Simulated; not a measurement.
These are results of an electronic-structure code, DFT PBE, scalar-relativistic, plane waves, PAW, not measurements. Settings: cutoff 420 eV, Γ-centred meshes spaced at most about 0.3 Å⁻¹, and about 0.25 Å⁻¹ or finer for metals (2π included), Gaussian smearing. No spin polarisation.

The zero of energy is the elements' standard structures at the same level (N₂ as a molecule); no fitted shifts are applied.

Temperature and zero-point effects are left out. Larger cells and other orderings weren't all tried, so the list isn't exhaustive. These runs have no spin–orbit coupling, which can matter for Hf.

A search for Hf₃Si₂N gave 5 distinct relaxed structures. Coordination counts Hf or Si atoms around N (for each partner element, those within 1.25 times its shortest distance or 1.15 times the sum of covalent radii, where it is the nearest in units of that sum or under 1.3; a plus sign parts groups by distance over the sum of covalent radii). Cells relaxed within their symmetry can be saddle points.

Q: What is the best candidate for Hf₃Si₂N?

A: The one with space group R-3m (No. 166), reached from: Sc2AlCo3 type (R-3m). It has a = 5.979 Å, c = 9.394 Å, 16.2 Å³/atom, no gap on the mesh. Hf has 2 N at 2.33 Å, 2 Si at 2.66 Å and 4 Hf at 2.99 Å; Si is surrounded by 1 Si at 2.22 Å and 3 Hf at 2.66 Å; N has 6 Hf at 2.33 Å. Its energy over the elements is −0.55 eV/atom. Whether it is stable depends on the other phases of the system, which aren't compared here. An observed structure of this formula, if there is one, may be missing.

```
Hf Si N
1.0
     2.98956    1.72603    3.13130
    -2.98956    1.72603    3.13130
     0.00000   -3.45205    3.13130
Hf Si N
3 2 1
Cartesian
  -1.4948 0.8630 1.5656
  1.4948 0.8630 1.5656
  0.0000 -1.7260 1.5656
  0.0000 0.0000 5.8045
  0.0000 0.0000 3.5894
  0.0000 0.0000 0.0000
```

Q: How much higher is the P4mm structure with 17.3 Å³/atom and coordination N 5 (reached from: MnAl2Cr3 type (P4mm))?

A: 50 meV/atom. It has no gap on its mesh.

Q: How much higher is the P6/mmm structure with 25.9 Å³/atom and coordination N 2+6 (reached from: random cell)?

A: 1.83 eV/atom. It has no gap on its mesh.
